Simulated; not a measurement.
# What internal relaxation does to the elastic constants of Ga2PN

Level of theory: DFT PBEsol, scalar-relativistic, plane waves, PAW. Settings: 420 eV plane-wave cutoff, Γ-centred 12×12×8 mesh, Fermi-Dirac smearing of 0.15 eV. No spin polarisation.

Relaxed structure:
```yaml
crystal:
  lattice:
    - [3.50221, 0.00000, 0.00000]
    - [-1.75111, 3.03301, 0.00000]
    - [0.00000, 0.00000, 5.84619]
  atoms:
    - { symbol: Ga, position: [0.00000, 0.00000, 0.46573] }
    - { symbol: Ga, position: [0.66667, 0.33333, 0.03948] }
    - { symbol: P, position: [0.00000, 0.00000, 0.86902] }
    - { symbol: N, position: [0.66667, 0.33333, 0.37378] }
```

The cell was built by swapping an element in a database structure (itself possibly hypothetical) and relaxing; it need not be the stable form of this composition. In a metal, frequencies and elastic constants depend on the k mesh and the smearing, soft modes and shear constants most. Spin polarisation was left out, and a magnetic state may lie lower. A semilocal functional can close a gap that the real compound has.

Clamped-ion constants (GPa, Voigt order; atoms follow the strain homogeneously):
C11 = 233.5, C12 = 55.7, C13 = 45.1, C14 = 20.4, C22 = 233.5, C23 = 45.1, C24 = -20.4, C33 = 293.4, C44 = 70.4, C55 = 70.4, C56 = 20.4, C66 = 88.9 GPa; the others vanish.

Question: What are the constants once the atoms relax in each strained cell?

Answer:
```
182.2  76.3  59.2  -4.0   0.0   0.0
 76.3 182.2  59.2   4.0   0.0   0.0
 59.2  59.2 252.1   0.0   0.0   0.0
 -4.0   4.0   0.0  51.6   0.0   0.0
  0.0   0.0   0.0   0.0  51.6  -4.0
  0.0   0.0   0.0   0.0  -4.0  52.9
```
The Voigt shear modulus goes from 86.9 to 59.3 GPa and the Voigt bulk modulus from 116.9 to 111.8 GPa. Relaxation subtracts ΛᵀK⁻¹Λ/V, with Λ the forces that a strain puts on the atoms and K the zone-centre force constants. At a stable cell this can only lower the diagonal constants, and it acts only for strains that share their symmetry with an optical mode; elsewhere, and where the coupling is weak, the constants hardly move.

Cost: 2 runs of about 35 core-minutes in all, on Intel Xeon Processor @ 2.70GHz, Arm Neoverse V1 (shared hosts).